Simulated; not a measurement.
**Lu: stiffness from strained cells**

Aim: the elastic tensor from the stress of slightly strained cells, and the moduli that follow. Runs: reference run (LAPW); at 2 GPa (LAPW). Companion runs by PAW are cited.

Computed with an electronic-structure code (DFT PBEsol, all-electron LAPW, scalar-relativistic unless said, unless a step's input says otherwise).

**Measured values to compare with.**

The values below are compiled ones from reference works and refer to bulk metal. The hcp phase is the stable form of lutetium at ambient pressure.

At 297 K the lattice constants are a = 3.5052 Å and c = 5.5494 Å [1], so the axial ratio lies below the ideal value for close-packed spheres. Thermal expansion, much stronger along c than along a, and zero-point motion make this cell larger than a static one, by roughly 0.3 % in mean length.

The density is given as 9.842 g/cm³ [3], as 9.84 g/cm³ [4], and as 9.842 g/cm³ at 20 °C [5]. These figures differ only in rounding, and they match the density implied by the cell. Because reference works often copy one another, the agreement is not independent confirmation.

The standard entropy at 298 K is 51.0 J/(mol K) [6]. The 4f shell of lutetium is full, so this entropy contains no contribution from disordered 4f moments. The standard enthalpy of sublimation to gaseous atoms is 427.6 kJ/mol [7].

The bulk modulus at room temperature is 47.6 GPa [2].

Lutetium readily dissolves hydrogen, which expands the lattice, so measured values depend on the purity of the metal. The compiled values suit a general comparison with calculation better than a fine test.

Sources

[1] a printed reference work, on crystal structure data of rare earth metals
[2] a printed reference work, on magnetic and structural properties of rare earth metals
[3] a printed reference work, on physical and magnetic constants of rare-earth metals
[4] a printed reference work, on magnetic properties of rare earth metals
[5] a printed reference work, on unit conversions and physical properties of metals
[6] a printed reference work, on thermodynamic properties of rare-earth metals
[7] a printed reference work, on standard thermodynamic properties of inorganic substances

The values used for the comparison:

A printed reference work, monograph reports, for a bulk crystal of Lu at 300 K: bulk modulus 47.6 GPa.

The runs below are set against these values where they give the same quantity.

## (1) Starting point

It takes space group P6_3/mmc (No. 194, hexagonal). The conventional cell has a = 3.443 Å, b = 3.443 Å, c = 5.368 Å, α = 90.00°, β = 90.00°, γ = 120.00°. Lu (site symmetry -6m2) is surrounded by 12 Lu at 3.34 to 3.44 Å.

As a file:

```
CELL_PARAMETERS angstrom
3.44345 0.00000 0.00000
-1.72172 2.98211 0.00000
0.00000 0.00000 5.36786
ATOMIC_POSITIONS crystal
Lu 0.33333 0.66667 0.25000
Lu 0.66667 0.33333 0.75000
```

Cartesian axes are those of the input's lattice vectors. The structure goes back to a database entry.

## (2) Reference run, LAPW

input.yaml

```yaml
crystal:
  lattice:
    - [3.44344785948, 0.0, 0.0]
    - [-1.72172392974, 2.98211332292, 0.0]
    - [0.0, 0.0, 5.36785911288]
  atoms:
    - { symbol: Lu, position: [0.333333333333, 0.666666666667, 0.25] }
    - { symbol: Lu, position: [0.666666666667, 0.333333333333, 0.75] }
kpoints:
  mp_grid: { grid: [16, 16, 10] }
scf:
  occupations: { method: fermi_dirac, width: 0.1 }
hamiltonian:
  xc: pbesol
  pseudopotentials: { kind: all_electron, lapw: { basis_error: 0.001 } }
elastic:
  mode: relaxed_ion
  stencil: two_point
  amplitude: 0.005
```

Launch:

```sh
$ dft run input.yaml --threads 1 --pin off --max-ram 2048MiB --backend cpu --events-out ev --progress --plain --runs-dir out
```

Standard output:

```text
LAPW: plane waves up to 7.258 Å⁻¹, error target 1.0e-3 eV per atom; small_component_spin mean_spin; Lu in spheres of 1.620 Å, 35 of its electrons in bands, Dirac shells [] (how accurate: hamiltonian.pseudopotentials.lapw.basis_error, Limitations)
Engine: dft
Pseudopotentials: kind: all_electron
Pseudopotential: Lu, LAPW, valence charge 35, lapw/all_electron/scalar/gaussian/Lu, Koelling and Harmon's equation, gaussian nucleus
Functional definition: PBEsol
  exchange = pbesol_x
  correlation = pbesol_c
Crystal: 2 atoms, lattice volume = 55.121 Å³
Basis set: ecut = 200.70359539326594 eV, 337 PW (Γ), exchange–correlation at level 2
Bands: 42, of which v1, the nominal top of the filled ones, is band 35 counted from 1 (34 counted from 0)
Symmetry: 24 space group operations
Space group: P63/mmc (ITA 194), of the structure as read, at distance tolerance 3.8e-5 Å
k-points: 180 of 2560
Non-local potential: Lu, projectors of the file, none
Initial density: superposition of atomic densities (chi_scale 0.1, normalization cell)
Initial wavefunctions: plane waves of lowest kinetic energy (no species holds an atomic orbital)
Functional: x = pbesol(κ = 0.804, μ = 0.12345679012345678), c = pbesol(β = 0.046)
iter 1 solved again at ethr=1.47e-4 eV; its pass at ethr=1.00e-1 eV (dr2=1.03e-1 eV) is discarded
SCF iter   1: F=—  HF=-792244.483084 eV  |F-HF|=—  |Δ(HF+E_count)|=         —  Δρ=1.35e-2  dr2=1.03e-1  ethr=1.47e-4  ⟨swp⟩=2.8  Hψ=47616  notcnv=0
preconditioner: auto → Kerker (q_TF=auto, 2.839 Å⁻¹)  [metal: Δε(μ)=0.006 eV  Ē_g=12.516 eV  σ=0.100 eV  W_gap=0.01  n_scr=22 (ndim 8)  ℏωp=33.9 eV  f_vac=0.000  D(μ)=3.11/eV (n_scr^D=34)]
SCF iter   2: F=—  HF=-792244.409374 eV  |F-HF|=—  |Δ(HF+E_count)|=   7.37e-2  Δρ=7.87e-3  dr2=3.98e-2  ethr=1.47e-4  ⟨swp⟩=2.0  Hψ=23292  notcnv=0
SCF iter   3: F=—  HF=-792244.335688 eV  |F-HF|=—  |Δ(HF+E_count)|=   7.37e-2  Δρ=7.47e-3  dr2=3.64e-2  ethr=5.68e-5  ⟨swp⟩=2.0  Hψ=23212  notcnv=0
SCF iter   4: F=—  HF=-792244.327922 eV  |F-HF|=—  |Δ(HF+E_count)|=   7.77e-3  Δρ=4.06e-3  dr2=1.21e-2  ethr=5.19e-5  ⟨swp⟩=2.0  Hψ=22173  notcnv=0
iter 5 solved again at ethr=1.40e-6 eV; its pass at ethr=1.73e-5 eV (dr2=9.83e-4 eV) is discarded
SCF iter   5: F=—  HF=-792244.327771 eV  |F-HF|=—  |Δ(HF+E_count)|=   1.51e-4  Δρ=1.07e-3  dr2=9.83e-4  ethr=1.40e-6  ⟨swp⟩=2.0  Hψ=38356  notcnv=0
SCF iter   6: F=—  HF=-792244.327823 eV  |F-HF|=—  |Δ(HF+E_count)|=   5.19e-5  Δρ=2.90e-4  dr2=5.67e-5  ethr=1.40e-6  ⟨swp⟩=2.0  Hψ=23214  notcnv=0
SCF iter   7: F=—  HF=-792244.327822 eV  |F-HF|=—  |Δ(HF+E_count)|=   4.74e-7  Δρ=6.54e-5  dr2=3.16e-6  ethr=8.10e-8  ⟨swp⟩=2.0  Hψ=23214  notcnv=0
SCF iter   8: F=—  HF=-792244.327821 eV  |F-HF|=—  |Δ(HF+E_count)|=   7.46e-7  Δρ=1.46e-5  dr2=1.44e-7  ethr=4.52e-9  ⟨swp⟩=2.0  Hψ=23220  notcnv=0
SCF iter   9: F=—  HF=-792244.327821 eV  |F-HF|=—  |Δ(HF+E_count)|=   2.39e-8  Δρ=3.56e-6  dr2=9.51e-9  ethr=2.06e-10  ⟨swp⟩=2.0  Hψ=23214  notcnv=0
SCF iter  10: F=—  HF=-792244.327821 eV  |F-HF|=—  |Δ(HF+E_count)|=   3.03e-9  Δρ=8.52e-7  dr2=3.94e-10  ethr=1.36e-11  ⟨swp⟩=2.3  Hψ=23286  notcnv=0
SCF iter  11: F=—  HF=-792244.327821 eV  |F-HF|=—  |Δ(HF+E_count)|=  2.33e-10  Δρ=2.69e-7  dr2=4.11e-11  ethr=4.97e-12 (applied; sched 1.00e-12)  ⟨swp⟩=2.0  Hψ=23214  notcnv=0
SCF iter  12: F=—  HF=-792244.327821 eV  |F-HF|=—  |Δ(HF+E_count)|=  1.16e-10  Δρ=1.03e-7  dr2=6.27e-12  ethr=4.97e-12 (applied; sched 1.00e-12)  ⟨swp⟩=2.0  Hψ=23214  notcnv=0
SCF iter  13: F=—  HF=-792244.327821 eV  |F-HF|=—  |Δ(HF+E_count)|=   1.75e-9  Δρ=3.30e-8  dr2=5.80e-13  ethr=4.97e-12 (applied; sched 1.00e-12)  ⟨swp⟩=2.0  Hψ=23214  notcnv=0
SCF iter  14: F=-792244.327821 eV  HF=-792244.327821 eV  |F-HF|=4.66e-10  |Δ(HF+E_count)|=   1.98e-9  Δρ=1.06e-8  dr2=1.84e-14  ethr=4.97e-12 (applied; sched 1.00e-12)  ⟨swp⟩=2.0  Hψ=23214  notcnv=0
the search or the solves at the SCF's close seem to have found levels that the self-consistency loop had missed (the run counts 1). By its estimate they hold under 1e-12 electrons; where the run keeps them, the occupations were computed again with them
SCF 1 converged in 14 iterations: F = -792244.327821 eV  dr2 = 1.84e-14
Crystal: 2 atoms, lattice volume = 54.846 Å³
Basis set: ecut = 201.37540737400667 eV, 337 PW (Γ), exchange–correlation at level 2
Symmetry: 8 space group operations
k-points: 438 of 2560
Initial density: handed on by an earlier stage of this run
Initial wavefunctions: plane waves of lowest kinetic energy (no species holds an atomic orbital; no wavefunctions were taken with the density)
iter 1 solved again at ethr=1.36e-8 eV; its pass at ethr=1.00e-1 eV (dr2=9.52e-6 eV) is discarded
SCF iter   1: F=—  HF=-792244.327388 eV  |F-HF|=—  |Δ(HF+E_count)|=         —  Δρ=1.18e-4  dr2=7.34e-6  ethr=1.36e-8  ⟨swp⟩=5.1  Hψ=153526  notcnv=0
preconditioner: auto → Kerker (q_TF=auto, 2.842 Å⁻¹)  [metal: Δε(μ)=0.010 eV  Ē_g=13.121 eV  σ=0.100 eV  W_gap=0.03  n_scr=22 (ndim 8)  ℏωp=34.0 eV  f_vac=0.000  D(μ)=3.15/eV (n_scr^D=34)]
SCF iter   2: F=—  HF=-792244.327386 eV  |F-HF|=—  |Δ(HF+E_count)|=   2.13e-6  Δρ=7.80e-5  dr2=3.24e-6  ethr=1.05e-8  ⟨swp⟩=2.0  Hψ=56504  notcnv=0
SCF iter   3: F=—  HF=-792244.327384 eV  |F-HF|=—  |Δ(HF+E_count)|=   2.36e-6  Δρ=5.78e-5  dr2=1.92e-6  ethr=4.63e-9  ⟨swp⟩=2.0  Hψ=56504  notcnv=0
SCF iter   4: F=—  HF=-792244.327383 eV  |F-HF|=—  |Δ(HF+E_count)|=   4.14e-7  Δρ=3.63e-5  dr2=8.69e-7  ethr=2.75e-9  ⟨swp⟩=2.0  Hψ=56504  notcnv=0
SCF iter   5: F=—  HF=-792244.327383 eV  |F-HF|=—  |Δ(HF+E_count)|=   1.30e-7  Δρ=1.43e-5  dr2=1.54e-7  ethr=1.24e-9  ⟨swp⟩=2.0  Hψ=56504  notcnv=0
iter 6 solved again at ethr=1.21e-11 eV; its pass at ethr=2.21e-10 eV (dr2=8.47e-9 eV) is discarded
SCF iter   6: F=—  HF=-792244.327383 eV  |F-HF|=—  |Δ(HF+E_count)|=   5.47e-9  Δρ=3.22e-6  dr2=8.46e-9  ethr=1.21e-11  ⟨swp⟩=2.0  Hψ=94612  notcnv=0
SCF iter   7: F=—  HF=-792244.327383 eV  |F-HF|=—  |Δ(HF+E_count)|=  9.31e-10  Δρ=1.04e-6  dr2=7.39e-10  ethr=1.21e-11  ⟨swp⟩=2.0  Hψ=56504  notcnv=0
SCF iter   8: F=—  HF=-792244.327383 eV  |F-HF|=—  |Δ(HF+E_count)|=   1.51e-9  Δρ=2.71e-7  dr2=6.03e-11  ethr=4.97e-12 (applied; sched 1.06e-12)  ⟨swp⟩=2.0  Hψ=56504  notcnv=0
SCF iter   9: F=—  HF=-792244.327383 eV  |F-HF|=—  |Δ(HF+E_count)|=   1.40e-9  Δρ=1.10e-7  dr2=9.20e-12  ethr=4.97e-12 (applied; sched 1.00e-12)  ⟨swp⟩=2.0  Hψ=56504  notcnv=0
SCF iter  10: F=—  HF=-792244.327383 eV  |F-HF|=—  |Δ(HF+E_count)|=  8.15e-10  Δρ=2.99e-8  dr2=6.34e-13  ethr=4.97e-12 (applied; sched 1.00e-12)  ⟨swp⟩=2.0  Hψ=56504  notcnv=0
SCF iter  11: F=—  HF=-792244.327383 eV  |F-HF|=—  |Δ(HF+E_count)|=  9.31e-10  Δρ=7.75e-9  dr2=2.93e-14  ethr=4.97e-12 (applied; sched 1.00e-12)  ⟨swp⟩=2.0  Hψ=56504  notcnv=0
SCF iter  12: F=-792244.327383 eV  HF=-792244.327383 eV  |F-HF|=8.15e-10  |Δ(HF+E_count)|=   1.98e-9  Δρ=5.56e-9  dr2=1.22e-14  ethr=4.97e-12 (applied; sched 1.00e-12)  ⟨swp⟩=2.0  Hψ=56504  notcnv=0
SCF 2 converged in 12 iterations: F = -792244.327383 eV  dr2 = 1.22e-14
relax step   1: F+E_penalty+E_count = -792244.32738335 eV  Δ(F+E_penalty+E_count) = +0.000e0 eV  max|allowed force component| = 7.262e-3 eV/Å  Δτ_max = 0.0000 Å  (12 SCF iters, accepted)
[... from here on, the SCF cycles and remarks between the steps are left out ...]
relax step   2: F+E_penalty+E_count = -792244.32739559 eV  Δ(F+E_penalty+E_count) = -1.224e-5 eV  max|allowed force component| = 3.639e-3 eV/Å  Δτ_max = 0.0034 Å  (10 SCF iters, accepted)
relax step   3: F+E_penalty+E_count = -792244.32739967 eV  Δ(F+E_penalty+E_count) = -4.081e-6 eV  max|allowed force component| = 7.057e-6 eV/Å  Δτ_max = 0.0011 Å  (9 SCF iters, accepted)
relax step   2: F+E_penalty+E_count = -792244.32767686 eV  Δ(F+E_penalty+E_count) = -7.218e-9 eV  max|allowed force component| = 9.139e-5 eV/Å  Δτ_max = 0.0001 Å  (7 SCF iters, accepted)
relax step   3: F+E_penalty+E_count = -792244.32767686 eV  Δ(F+E_penalty+E_count) = -1.746e-9 eV  max|allowed force component| = 7.379e-7 eV/Å  Δτ_max = 0.0000 Å  (6 SCF iters, accepted)
relax step   1: F+E_penalty+E_count = -792244.32767686 eV  Δ(F+E_penalty+E_count) = +0.000e0 eV  max|allowed force component| = 1.825e-4 eV/Å  Δτ_max = 0.0000 Å  (10 SCF iters, accepted)
relax step   2: F+E_penalty+E_count = -792244.32767686 eV  Δ(F+E_penalty+E_count) = -8.265e-9 eV  max|allowed force component| = 9.126e-5 eV/Å  Δτ_max = 0.0001 Å  (7 SCF iters, accepted)
relax step   3: F+E_penalty+E_count = -792244.32767686 eV  Δ(F+E_penalty+E_count) = -6.985e-10 eV  max|allowed force component| = 7.422e-7 eV/Å  Δτ_max = 0.0000 Å  (6 SCF iters, accepted)
WARN: Davidson cushion dropped: with the persistent Ritz cushion the entry's largest phase would hold 2.02 GiB against the 2.00 GiB of host memory that it is held to; no solve now takes extra bands over from the last
iter 1 solved again at ethr=1.00e-12 eV; its pass at ethr=1.00e-1 eV (dr2=3.87e-14 eV) is discarded
SCF iter   1: F=—  HF=-792244.327677 eV  |F-HF|=—  |Δ(HF+E_count)|=         —  Δρ=1.51e-8  dr2=4.67e-14  ethr=3.53e-12 (applied; sched 1.00e-12)  ⟨swp⟩=4.1  Hψ=122976  notcnv=5
SCF iter   2: F=-792244.327677 eV  HF=-792244.327677 eV  |F-HF|=0.00e0  |Δ(HF+E_count)|=   3.28e-8  Δρ=7.56e-9  dr2=2.10e-14  ethr=3.26e-12 (applied; sched 1.00e-12)  ⟨swp⟩=3.0  Hψ=84729  notcnv=0
SCF 18 converged in 2 iterations: F = -792244.327677 eV  dr2 = 2.10e-14
SCF converged after 14 iterations
Free energy (F): -792244.327821 eV
Harris-Foulkes:  -792244.327821 eV  (|F-HF|=4.66e-10)
Internal energy: -792244.226043 eV  (E = F + TS)
E sigma→0 (E₀):  -792244.276932 eV
Entropy (-TS):   -0.101778 eV (-50.889 meV/atom)
Fermi energy:    15.788080 eV
--- Per-component energies (eV) ---
  E_band       = -3314.354409
  E_kinetic    = 878674.677024
  E_xc         = -16174.034765
  E_electrostatic = -1654744.868302  (all electrons and nuclei)
  E_smearing   = -0.101778  (= −TS)
  E_closure    = 0.000000  (closes the sum)
  E_atoms      = -792234.430789  (free atoms, spherical and without spin; not in F)
  Σ components = -792244.327821   (vs F -792244.327821, Δ=0.00e0)
  Basis errors (estimates in eV, not in F): energy 2.2e-4 per atom: plane waves 2.1e-4 (1.1e-4 summed), levels above the bands 1.1e-25, relativity 2.9e-8, radial functions 1.5e-5, core shells 1.3e-7; eigenvalues (radial functions only) 4.4e-7; not estimated: angular momenta, meshes, grids; target (lapw.basis_error) 1.0e-3; muffin-tin radii Lu 1.620 Å
--- Forces (eV/Å), atoms counted from 1 ---
  atom   1  Lu    -0.00000000     0.00000000     0.00000000
  atom   2  Lu    -0.00000000    -0.00000000     0.00000000
  max |Σ_I F_I| component: 1.67e-16 eV/Å
--- Stress (GPa, compression-positive) ---
       -0.000062      -0.000000       0.000000
       -0.000000      -0.000062      -0.000000
        0.000000      -0.000000      -0.006248
  P = ⅓ Tr σ = -0.0021 GPa (-0.021 kbar)
--- Band table (eV; the first three rows and the last of 180) ---
  k-point 0: bands = ["-170.8051", "-170.8051", "-170.8035", "-170.8035", "-170.8035", "-170.8035", "-170.7940", "-170.7940", "-170.7940", "-170.7940", "-40.2131", "-40.1663", "-11.2546", "-10.7317", "-10.7317", "-10.6289", "-10.6289", "-10.5913", "9.6179", "10.9489", "10.9606", "10.9707", "10.9962", "10.9962", "11.0029", "11.0029", "11.0161", "11.0161", "11.0251", "11.0537", "11.0537", "11.0768", "11.0818", "13.2963", "16.6708", "18.0063", "18.0063", "18.4790", "18.7984", "18.7984", "19.3284", "19.3284"]
[... 3 lines left out ...]
--- Elastic constants: 3 strain directions × 2 members + reference (group order 24) ---
  dense FFT box of the reference and of every strained cell: 16×16×30
  strains applied: 11, 33, 23; error gains: componentwise 1.00 (the most a stress slope's error grows in a printed constant), spectral 1.41 (1 for all six strains in a standard setting)
  C = ∂σ_k/∂η_j (tension-positive GPa; Voigt order 11 22 33 23 13 12):
        97.171     28.724     23.474     -0.000     -0.000     -0.000
        28.724     97.171     23.474      0.000      0.000     -0.000
        23.471     23.471     99.136     -0.000     -0.000     -0.000
        -0.000      0.000     -0.000     33.617      0.000      0.000
         0.000     -0.000      0.000      0.000     33.617      0.000
         0.000     -0.000     -0.000      0.000      0.000     34.224
  reference stress σ⁰ (GPa):      0.000      0.000      0.006      0.000     -0.000      0.000
  no Pulay correction (none for the plane-wave cutoff is built on LAPW): the batch's stresses and constants are at fixed plane waves
  C* (energy form; C + prestress term) asymmetry max|C*_kj − C*_jk| = 2.581e-3 GPa — a small one proves nothing (zero by symmetry where the batch's group is 432, −43m or m−3m); a large one is finite-difference/SCF noise where every solve meets its electron count
  moduli (Voigt/Reuss/Hill, GPa): K = 49.42/49.41/49.42   G = 34.81/34.72/34.77   E = 84.49   ν = 0.215
  mechanically stable: yes (min eigenvalue of sym C = 33.62 GPa)
  the stresses are not corrected for the forces that the relaxations left standing (`elastic.f_tol`)
  where every solve meets its electron count the energy-path curvature estimates C_jj along a normal strain and C_jj − ¼(σ⁰_aa + σ⁰_bb) along a shear (ab), closely only under elastic.basis: deformed
  strain η (Voigt 11):  stress-route row diagonal C_11 = 97.17 GPa, energy-path curvature d²(F+E_count)/dδ²/Ω₀ = 97.18 GPa
         δ    σ_11 (GPa)             F (eV)   n_scf  n_hpsi   n_pw
    -5.000e-3      -0.4927     -792244.3273997       2  152210    368   relax 3 steps, max|allowed force component| 7.06e-6 eV/Å
     5.000e-3       0.4790     -792244.3274073       2  152548    368   relax 2 steps, max|allowed force component| 3.68e-5 eV/Å
  strain η (Voigt 33):  stress-route row diagonal C_33 = 99.14 GPa, energy-path curvature d²(F+E_count)/dδ²/Ω₀ = 99.14 GPa
         δ    σ_33 (GPa)             F (eV)   n_scf  n_hpsi   n_pw
    -5.000e-3      -0.4969     -792244.3274015      11  313136    368   relax 0 steps, max|allowed force component| 3.70e-17 eV/Å
     5.000e-3       0.4944     -792244.3273887      10  289999    368   relax 0 steps, max|allowed force component| 3.70e-17 eV/Å
  strain η (Voigt 23):  stress-route row diagonal C_44 = 33.62 GPa, energy-path curvature d²(F+E_count)/dδ²/Ω₀ = 33.62 GPa
         δ    σ_23 (GPa)             F (eV)   n_scf  n_hpsi   n_pw
    -5.000e-3      -0.1681     -792244.3276769       2  217731    368   relax 3 steps, max|allowed force component| 7.38e-7 eV/Å
     5.000e-3       0.1681     -792244.3276769       2  217723    368   relax 3 steps, max|allowed force component| 7.42e-7 eV/Å
```

Run time: 18 min. Hardware: 1 thread of Intel Xeon 6975P-C (Granite Rapids), shared host; peak memory 1.9 GiB.

C in GPa (Voigt order xx, yy, zz, yz, xz, xy):

```
97.2 28.7 23.5  0.0  0.0  0.0
28.7 97.2 23.5  0.0  0.0  0.0
23.5 23.5 99.1  0.0  0.0  0.0
 0.0  0.0  0.0 33.6  0.0  0.0
 0.0  0.0  0.0  0.0 33.6  0.0
 0.0  0.0  0.0  0.0  0.0 34.2
```

(Part 1 of 2 ends here.)
